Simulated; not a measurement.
# CuO (P6_3mc): further runs, part 2 of 2

Earlier steps stand in the parts before.

### Step 4. Band structure, PBE+U

File input.yaml:

```yaml
crystal:
  lattice:
    - [3.28802443, 0.0, 0.0]
    - [-1.64401221, 2.84751268, 0.0]
    - [0.0, 0.0, 5.38502486]
  atoms:
    - { symbol: Cu, position: [0.6666666667, 0.3333333333, 0.0] }
    - { symbol: Cu, position: [0.3333333333, 0.6666666667, 0.5] }
    - { symbol: O, position: [0.6666666667, 0.3333333333, 0.6252] }
    - { symbol: O, position: [0.3333333333, 0.6666666667, 0.1252] }
hamiltonian:
  xc: pbe
  pseudopotentials: { kind: paw }
  hubbard: { sites: [{ species: Cu, l: d, u_eff: 8.0 }] }
kpoints:
  mp_grid: { grid: [9, 9, 5] }
  band_path:
    path:
      - [[0.0, 0.0, 0.0], [0.5, 0.0, 0.0], [0.3333333333, 0.3333333333, 0.0], [0.0, 0.0, 0.0], [0.0, 0.0, 0.5], [0.5, 0.0, 0.5], [0.3333333333, 0.3333333333, 0.5], [0.0, 0.0, 0.5]]
      - [[0.5, 0.0, 0.5], [0.5, 0.0, 0.0]]
      - [[0.3333333333, 0.3333333333, 0.0], [0.3333333333, 0.3333333333, 0.5]]
    npoints: 14
scf:
  occupations: { method: fermi_dirac, width: 0.05 }
  n_extra_bands: 10
output:
  forces: true
  stress: true
  eigenvalues: true
  fatbands: false
```

Potentials or basis: built-in PAW.

Launch:

```bash
$ dft run input.yaml --threads 2 --pin off --max-ram 5632MiB --backend cpu --events-out ev --progress --plain --runs-dir out
```

Output:

```text
Warning: RAYON_NUM_THREADS=2 ignored (pool sized by the plan → 2); use --threads N
Cu: projections on atomic orbitals take those of the free atom [Ne] 3s2 3p6 3d10 4s1, of charge +0.00 (hamiltonian.pseudopotentials.projection_atoms); the dataset's partial waves leave at most 2.0e-6 of an orbital's norm unspanned inside its sphere
O: projections on atomic orbitals take those of the free atom [He] 2s2 2p4, of charge +0.00 (hamiltonian.pseudopotentials.projection_atoms); the dataset's partial waves leave at most 1.9e-8 of an orbital's norm unspanned inside its sphere
[... 78 lines left out ...]
  k-point 1: bands = ["-102.3482", "-102.3472", "-59.7696", "-59.7696", "-59.7690", "-59.7690", "-59.7353", "-59.7315", "-10.4091", "-10.0959", "2.1048", "2.2107", "2.2107", "2.3049", "2.3632", "2.3632", "3.4980", "3.4980", "3.8105", "3.8105", "4.8443", "7.1374", "7.1374", "7.3075", "7.7741", "7.7741", "9.8018", "13.3398", "16.5086", "21.2895", "21.9146", "21.9146", "22.7173", "22.7173", "25.5490"]
  k-point 2: bands = ["-102.3477", "-102.3473", "-59.7694", "-59.7694", "-59.7692", "-59.7692", "-59.7342", "-59.7327", "-10.3074", "-10.1877", "2.0220", "2.0687", "2.2384", "2.2384", "2.2965", "2.2965", "3.6122", "3.6122", "3.7321", "3.7321", "5.6869", "6.5524", "7.3364", "7.3364", "7.5797", "7.5797", "10.9145", "12.1614", "17.7797", "19.4158", "22.0073", "22.0073", "22.2974", "22.2974", "26.2605"]
  k-point 35: bands = ["-102.3473", "-102.3473", "-59.7724", "-59.7724", "-59.7722", "-59.7717", "-59.7330", "-59.7330", "-9.9647", "-9.9647", "2.1363", "2.1363", "2.1364", "2.4026", "3.1693", "3.1693", "3.5967", "3.6430", "4.3976", "4.3976", "4.6722", "4.6722", "5.3013", "5.8216", "6.5195", "6.5195", "16.2473", "16.3004", "16.4863", "16.4863", "17.3277", "17.3277", "22.8694", "24.3108", "24.3108"]
Occupation matrices written to <dir>
```

bands.tsv:

```text
# k_distance	band_0	band_1	band_2	band_3	band_4	band_5	band_6	band_7	band_8	band_9	band_10	band_11	band_12	band_13	band_14	band_15	band_16	band_17	band_18	band_19	band_20	band_21	band_22	band_23	band_24	band_25	band_26	band_27	band_28	band_29	band_30	band_31	band_32	band_33	band_34
[... 149 lines left out ...]
7.778595	-109.350438	-109.350438	-66.775467	-66.775467	-66.775056	-66.775056	-66.736143	-66.736143	-16.966050	-16.966050	-4.897224	-4.897224	-4.744970	-4.744970	-3.842369	-3.842369	-3.384287	-3.384287	-2.468264	-2.468264	-2.444305	-2.444305	-1.430406	-1.430406	-0.446914	-0.446914	9.265294	9.265294	9.686273	9.686273	10.015907	10.015907	16.781911	16.781911	17.547449
```

It took 10 s on 2 threads of Arm Neoverse V1, shared host; peak memory 0.42 GiB.

What came out:

| Quantity | Value |
| --- | --- |
| Free energy | -14378.2769 eV |
| Pressure | -4.0 GPa |
| Largest force | 0.069 eV/Å |
| Band gap on the k mesh | none (metal or under the smearing width) |

Forces on the atoms (eV/Å):
```
Cu   0.000  0.000 -0.069
Cu   0.000  0.000 -0.069
O    0.000  0.000  0.069
O    0.000  0.000  0.069
```

Levels at the corners of the path, in eV from the Fermi level:
```tsv
point	band 22	band 23	band 24	band 25	band 26	band 27	band 28	band 29	band 30	band 31
Γ	0.06	0.06	0.72	0.84	0.84	2.23	6.99	8.85	14.91	14.91
M	-2.28	-1.69	-1.28	-0.25	0.05	7.22	8.07	9.18	10.39	11.72
K	-2.07	-2.07	-0.83	-0.83	-0.67	9.01	9.01	9.22	9.43	12.13
Γ	0.06	0.06	0.72	0.84	0.84	2.23	6.99	8.85	14.91	14.91
A	-0.87	0.46	0.46	0.46	0.46	4.53	4.53	11.55	11.55	15.12
L	-2.40	-0.54	-0.54	-0.49	-0.49	7.37	7.37	9.43	9.43	13.20
H	-2.44	-1.43	-1.43	-0.45	-0.45	9.27	9.27	9.69	9.69	10.02
A	-0.87	0.46	0.46	0.46	0.46	4.53	4.53	11.55	11.55	15.12
L	-2.40	-0.54	-0.54	-0.49	-0.49	7.37	7.37	9.43	9.43	13.20
M	-2.28	-1.69	-1.28	-0.25	0.05	7.22	8.07	9.18	10.39	11.72
K	-2.07	-2.07	-0.83	-0.83	-0.67	9.01	9.01	9.22	9.43	12.13
H	-2.44	-1.43	-1.43	-0.45	-0.45	9.27	9.27	9.69	9.69	10.02
```

Eigenvalues of the final occupation matrices:
| site | spin | trace | eigenvalues |
| --- | --- | --- | --- |
| site 1 | 1 | 4.82 | 0.94 0.94 0.95 0.99 0.99 |
| site 2 | 1 | 4.82 | 0.94 0.94 0.95 0.99 0.99 |

Caveat: the pressure holds a Pulay correction of +0.6 GPa for the finite cutoff; the run has no spin polarisation; U without spin polarisation on a metal has little footing.

### Step 5. The runs side by side

```csv
U,gap on the mesh (eV),pressure (GPa),largest force (eV/Å)
Cu d U = 5 eV,none,-6.4,0.07
Cu d U = 6 eV,none,-5.6,0.07
Cu d U = 8 eV,none,-4.0,0.07
```

Alike in all rows: task band structure; level PBE+U; potentials or basis built-in PAW; no spin polarisation; cell as given; k mesh 9 × 9 × 5; cutoff (eV) 420; smearing fermi-dirac 0.05 eV.

Every run on the cell as given and a fine mesh finds a metal.

Caveats: the run has no spin polarisation; U without spin polarisation on a metal has little footing.

Total energies depend on the potentials used, so only differences within one code and one set of settings carry meaning.
